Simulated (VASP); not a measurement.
## Input and output of a VASP PBEsol single-point calculation on SnGe (zincblende)

INCAR

```
ISIF = 2
LREAL = .FALSE.
NSW = 0
NELM = 120
SIGMA = 0.02
LWAVE = .FALSE.
GGA = PS
ISMEAR = -1
LASPH = .TRUE.
IBRION = -1
ENCUT = 520
NBANDS = 21
EDIFF = 1E-7
LCHARG = .FALSE.
PREC = Accurate
```

KPOINTS

```
KPOINTS created by Atomic Simulation Environment
0
Gamma
8 8 8
0 0 0
```

KPOINTS_OPT

```
special points
6
Reciprocal
0.0000000000 0.0000000000 0.0000000000 1
0.5000000000 0.0000000000 0.5000000000 1
0.5000000000 0.2500000000 0.7500000000 1
0.3750000000 0.3750000000 0.7500000000 1
0.5000000000 0.5000000000 0.5000000000 1
0.6250000000 0.2500000000 0.6250000000 1
```

POSCAR

```
Sn Ge
 1.0000000000000000
     0.0000000000000000    3.0655891980195684    3.0655891980195684
     3.0655891980195684    0.0000000000000000    3.0655891980195684
     3.0655891980195684    3.0655891980195684    0.0000000000000000
 Sn  Ge
   1   1
Cartesian
  0.0000000000000000 -0.0000000000000000 -0.0000000000000000
  1.5327945990097842  1.5327945990097842  1.5327945990097842
```

VASP ran with the recommended PBE PAW datasets (28 valence electrons in the cell).

Command

```
mpirun -np 1 vasp_std
```

OSZICAR

```
N       E                     dE             d eps       ncg     rms          rms(c)
DAV:   1     0.214522283786E+03    0.21452E+03   -0.14404E+04  1324   0.278E+03
DAV:   2     0.231529383383E+02   -0.19137E+03   -0.18634E+03  1228   0.576E+02
DAV:   3    -0.797355292471E+01   -0.31126E+02   -0.30944E+02  1398   0.157E+02
DAV:   4    -0.922100068508E+01   -0.12474E+01   -0.12469E+01  1403   0.350E+01
DAV:   5    -0.925747073093E+01   -0.36470E-01   -0.36469E-01  1694   0.607E+00    0.325E+00
DAV:   6    -0.913795920767E+01    0.11951E+00   -0.10589E-01  1670   0.359E+00    0.183E+00
DAV:   7    -0.909853059004E+01    0.39429E-01   -0.83261E-02  1370   0.282E+00    0.314E-01
DAV:   8    -0.909828363528E+01    0.24695E-03   -0.10675E-02  1361   0.129E+00    0.860E-02
DAV:   9    -0.909859607672E+01   -0.31244E-03   -0.88304E-04  1433   0.276E-01    0.443E-02
DAV:  10    -0.909865950053E+01   -0.63424E-04   -0.12328E-04  1357   0.143E-01    0.856E-03
DAV:  11    -0.909866185928E+01   -0.23587E-05   -0.21601E-05  1661   0.787E-02    0.464E-03
DAV:  12    -0.909866236698E+01   -0.50770E-06   -0.26013E-06  1462   0.179E-02    0.118E-03
DAV:  13    -0.909866252326E+01   -0.15628E-06   -0.27679E-07  1236   0.597E-03    0.564E-04
DAV:  14    -0.909866251170E+01    0.11564E-07   -0.18437E-08   739   0.172E-03
   1 F= -.90986625E+01 E0= -.90985422E+01  d E =-.240707E-03
       N       E                     dE             ncg
DAV:   1     0.177164610955E+03   -0.55050E+04      282
DAV:   2    -0.100374975518E+04   -0.11809E+04      252
DAV:   3    -0.120615193713E+04   -0.20240E+03      287
DAV:   4    -0.121500587918E+04   -0.88539E+01      312
DAV:   5    -0.121525228588E+04   -0.24641E+00      348
DAV:   6    -0.121525965846E+04   -0.73726E-02      320
DAV:   7    -0.121526023809E+04   -0.57963E-03      375
DAV:   8    -0.121526024098E+04   -0.28909E-05      320
DAV:   9    -0.121526024103E+04   -0.46326E-07      212
```

From OUTCAR

```
k-points           NKPTS =     29   k-points in BZ     NKDIM =     29   number of bands    NBANDS=     21

   NELECT =      28.0000    total number of electrons

   dimension x,y,z NGX =    32 NGY =   32 NGZ =   32
   dimension x,y,z NGXF=    64 NGYF=   64 NGZF=   64

  energy-cutoff  :      520.00
  volume of cell :       57.62
      direct lattice vectors                 reciprocal lattice vectors
     0.000000000  3.065589198  3.065589198    -0.163100783  0.163100783  0.163100783
     3.065589198  0.000000000  3.065589198     0.163100783 -0.163100783  0.163100783
     3.065589198  3.065589198  0.000000000     0.163100783  0.163100783 -0.163100783

 k-points in reciprocal lattice and weights: KPOINTS created by Atomic Simulation Env
   0.00000000  0.00000000  0.00000000       0.002
   0.12500000  0.00000000  0.00000000       0.016
   0.25000000  0.00000000  0.00000000       0.016
   0.37500000  0.00000000  0.00000000       0.016
   0.50000000  0.00000000  0.00000000       0.008
   0.12500000  0.12500000  0.00000000       0.012
   0.25000000  0.12500000  0.00000000       0.047
   0.37500000  0.12500000  0.00000000       0.047
   ...

 E-fermi :   5.0056

 k-point     1 :       0.0000    0.0000    0.0000
  band No.  band energies     occupation
      1     -19.4257      2.00000
      2     -19.4257      2.00000
      3     -19.4257      2.00000
      4     -19.4078      2.00000
      5     -19.4078      2.00000
      6     -16.3704      2.00000
      7     -16.3704      2.00000
      8     -16.3704      2.00000
      9     -16.3284      2.00000
     10     -16.3284      2.00000
     11      -6.3918      2.00000
     12       4.2983      2.00000
     13       5.1229      0.00564
     14       5.1229      0.00564
     15       5.1229      0.00564
     16       7.4751      0.00000
     17       7.4751      0.00000
     18       7.4751      0.00000
     19      10.6709      0.00000
     20      13.7313      0.00000
     21      13.7313      0.00000

 k-point     2 :       0.1250    0.0000    0.0000
  band No.  band energies     occupation
      1     -19.4259      2.00000
      2     -19.4259      2.00000
      3     -19.4257      2.00000
      4     -19.4074      2.00000
      5     -19.4074      2.00000
      6     -16.3714      2.00000
      7     -16.3685      2.00000
      8     -16.3685      2.00000
      9     -16.3287      2.00000
     10     -16.3287      2.00000
     11      -6.2283      2.00000
     12       2.7186      2.00000
     13       4.8335      1.99963
     14       4.8335      1.99963
     15       5.6622      0.00000
     16       7.8555      0.00000
     17       7.8556      0.00000
     18       8.1078      0.00000
     19      11.5194      0.00000
     20      12.8088      0.00000
     21      12.8088      0.00000

 k-point     3 :       0.2500    0.0000    0.0000
  band No.  band energies     occupation
      1     -19.4262      2.00000
      2     -19.4262      2.00000
      3     -19.4254      2.00000
      4     -19.4066      2.00000
      5     -19.4066      2.00000
      6     -16.3736      2.00000
      7     -16.3642      2.00000
      8     -16.3642      2.00000
      9     -16.3289      2.00000
     10     -16.3289      2.00000
     11      -5.7561      2.00000
     12       0.7393      2.00000
     13       4.3490      2.00000
     14       4.3490      2.00000
     15       5.4108      0.00000
     16       8.4110      0.00000
     17       8.4110      0.00000
     18       9.7696      0.00000
     19      12.0304      0.00000
     20      12.5681      0.00000
     21      12.5681      0.00000

 k-point     4 :       0.3750    0.0000    0.0000
  band No.  band energies     occupation
      1     -19.4264      2.00000
      2     -19.4264      2.00000
      3     -19.4252      2.00000
      4     -19.4058      2.00000
      5     -19.4058      2.00000
      6     -16.3758      2.00000
      7     -16.3607      2.00000
      8     -16.3607      2.00000
      9     -16.3283      2.00000
     10     -16.3283      2.00000
     11      -5.0761      2.00000
     12      -0.9174      2.00000
     13       3.9997      2.00000
     14       3.9997      2.00000
     15       5.1146      0.00856
     16       8.5723      0.00000
     17       8.5723      0.00000
     18      11.1727      0.00000
     19      12.2062      0.00000
     20      13.5066      0.00000
     21      13.5066      0.00000

 k-point     5 :       0.5000    0.0000    0.0000
  band No.  band energies     occupation
      1     -19.4265      2.00000
      2     -19.4265      2.00000
      3     -19.4251      2.00000
      4     -19.4055      2.00000
      5     -19.4055      2.00000
      6     -16.3767      2.00000
      7     -16.3595      2.00000
      8     -16.3595      2.00000
      9     -16.3278      2.00000
     10     -16.3278      2.00000
     11      -4.6411      2.00000
     12      -1.6872      2.00000
     13       3.8771      2.00000
     14       3.8771      2.00000
     15       5.0064      0.98019
     16       8.5575      0.00000
     17       8.5575      0.00000
     18      11.1492      0.00000
     19      13.8000      0.00000
     20      14.7669      0.00000
     21      14.7669      0.00000

 k-point     6 :       0.1250    0.1250    0.0000
  band No.  band energies     occupation
      1     -19.4259      2.00000
      2     -19.4258      2.00000
      3     -19.4258      2.00000
      4     -19.4075      2.00000
      5     -19.4070      2.00000
      6     -16.3741      2.00000
      7     -16.3665      2.00000
      8     -16.3665      2.00000
      9     -16.3296      2.00000
     10     -16.3282      2.00000
     11      -6.1728      2.00000
     12       2.6207      2.00000
     13       4.3724      2.00000
     14       4.3724      2.00000
     15       6.6487      0.00000
     16       6.8831      0.00000
     17       8.4900      0.00000
     18       8.4900      0.00000
     19      11.6348      0.00000
     20      11.8600      0.00000
     21      13.9293      0.00000

 k-point     7 :       0.2500    0.1250    0.0000
  band No.  band energies     occupation
      1     -19.4266      2.00000
      2     -19.4260      2.00000
      3     -19.4254      2.00000
      4     -19.4070      2.00000
      5     -19.4062      2.00000
      6     -16.3768      2.00000
      7     -16.3626      2.00000
      8     -16.3620      2.00000
      9     -16.3306      2.00000
     10     -16.3281      2.00000
     11      -5.7992      2.00000
     12       1.1496      2.00000
     13       3.7747      2.00000
     14       3.8755      2.00000
     15       6.6766      0.00000
     16       7.2857      0.00000
     17       9.2088      0.00000
     18       9.3772      0.00000
     19      11.5115      0.00000
     20      12.9573      0.00000
     21      13.6156      0.00000

 k-point     8 :       0.3750    0.1250    0.0000
  band No.  band energies     occupation
      1     -19.4273      2.00000
      2     -19.4263      2.00000
      3     -19.4246      2.00000
      4     -19.4062      2.00000
      5     -19.4054      2.00000
      6     -16.3782      2.00000
      7     -16.3594      2.00000
      8     -16.3582      2.00000
      9     -16.3305      2.00000
     10     -16.3278      2.00000
     11      -5.1668      2.00000
     12      -0.4892      2.00000
     13       3.1609      2.00000
     14       3.5886      2.00000
     15       6.3669      0.00000
     16       8.0390      0.00000
     17       9.3874      0.00000
     18      10.0185      0.00000
     19      12.5628      0.00000
     20      13.3626      0.00000
     21      14.2162      0.00000

 k-point     9 :       0.5000    0.1250    0.0000
  band No.  band energies     occupation
      1     -19.4277      2.00000
      2     -19.4265      2.00000
      3     -19.4241      2.00000
      4     -19.4056      2.00000
      5     -19.4051      2.00000
      6     -16.3786      2.00000
      7     -16.3578      2.00000
      8     -16.3570      2.00000
      9     -16.3293      2.00000
     10     -16.3278      2.00000
     11      -4.5559      2.00000
     12      -1.5996      2.00000
     13       2.7586      2.00000
     14       3.5778      2.00000
     15       6.1597      0.00000
     16       8.3013      0.00000
     17       9.1684      0.00000
     18      11.2767      0.00000
     19      12.8443      0.00000
     20      14.3645      0.00000
     21      14.8205      0.00000

 ...

  Total       -0.1610230     -0.1610230     -0.1610230     -0.0000000      0.0000000     -0.0000000
  in kB       -4.4774074     -4.4774074     -4.4774074     -0.0000000      0.0000000     -0.0000000
  external PRESSURE =      -4.4774074 kB  Pullay stress =       0.0000000 kB

 POSITION                                       TOTAL-FORCE (eV/Angst)
 -----------------------------------------------------------------------------------
      0.00000      0.00000      0.00000        -0.000000     -0.000000     -0.000000
      1.53279      1.53279      1.53279         0.000000      0.000000      0.000000
 -----------------------------------------------------------------------------------
    total drift:                               -0.000001     -0.000001     -0.000001

  FREE ENERGIE OF THE ION-ELECTRON SYSTEM (eV)
  ---------------------------------------------------
  free  energy   TOTEN  =        -9.0986625117 eV

  energy  without entropy=       -9.0984218045  energy(sigma->0) =       -9.09854216
```

```json
{"gap between bands v and c": "-0.12 eV (bands overlap: a metal)", "least direct gap": "0.00 eV", "pressure": "-0.4 GPa"}
```

Band v is the last that the valence electrons fill when counted band by band, and c is the next.

The run took about 13 s on one core of a shared host (Intel Xeon 6975P-C) and held 0.2 GiB at most.
